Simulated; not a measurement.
The calculation used an electronic-structure code, DFT PBE, scalar-relativistic, plane waves, PAW. The screen uses 420 eV, coarse Γ-centred meshes (up to 0.6 Å⁻¹ on the start cell), Gaussian smearing of 0.2 eV, tolerances of 0.08 eV/Å and 0.8 GPa and 16 steps at most, with the symmetry of each start kept. No spin polarisation. Energies are free energies per atom, good to about 0.1 eV/atom between metallic cells, end volumes are rough, and groups of ends are read at 0.1 Å.

Two trial cells of La5N, not yet relaxed:

A.

```
La N
1.0
    -1.77500    1.77500   12.45000
     1.77500   -1.77500   12.45000
     1.77500    1.77500  -12.45000
La N
5 1
Direct
  0.60000 0.60000 0.00000
  0.40000 0.40000 0.00000
  0.00000 0.00000 0.00000
  0.20000 0.20000 0.00000
  0.80000 0.80000 0.00000
  0.50000 0.50000 0.00000
```

B.

```
La N
1.0
     5.48503    0.00000    0.00000
    -2.74252    4.75018    0.00000
     0.00000    0.00000    7.34879
La N
5 1
Direct
  0.00000 0.00000 0.19587
  0.00000 0.00000 0.80413
  0.50000 0.00000 0.00000
  0.00000 0.50000 0.00000
  0.50000 0.50000 0.00000
  0.00000 0.00000 0.50000
```

Task: Does the order of the two change on relaxation?

Result: As given, A is lower by 1.87 eV/atom. Relaxed, A is lower by 0.87 eV/atom, so the order holds. A goes from I4/mmm at 26.2 Å³/atom to I4/mmm at 30.8 Å³/atom and gains 0.13 eV/atom. B goes from P6/mmm at 31.9 Å³/atom to P6/mmm at 56.1 Å³/atom and gains 1.13 eV/atom. The closest pair in A goes from La–N at 2.49 Å to La–N at 2.40 Å. The closest pair in B goes from La–N at 2.23 Å to La–N at 2.05 Å. At the end: counting La atoms around N (those within 1.25 times the shortest such distance or 1.15 times the sum of covalent radii; a plus sign parts nearer from farther groups), A has N 2+4 and B has N 2.

Timing: of two of the runs behind this (PBE cell relaxation; inputs of 6 atoms), the shorter took 1.7 min of wall time and the longer 2.2 min, on one thread of Intel Xeon Platinum 8259CL (Skylake/Cascade Lake). Launch command: `dft run input.yaml --threads 1 --pin off --max-ram 2560MiB --backend cpu --events-out ev --progress --plain --runs-dir out`. The hosts were shared, and the program was a development build.
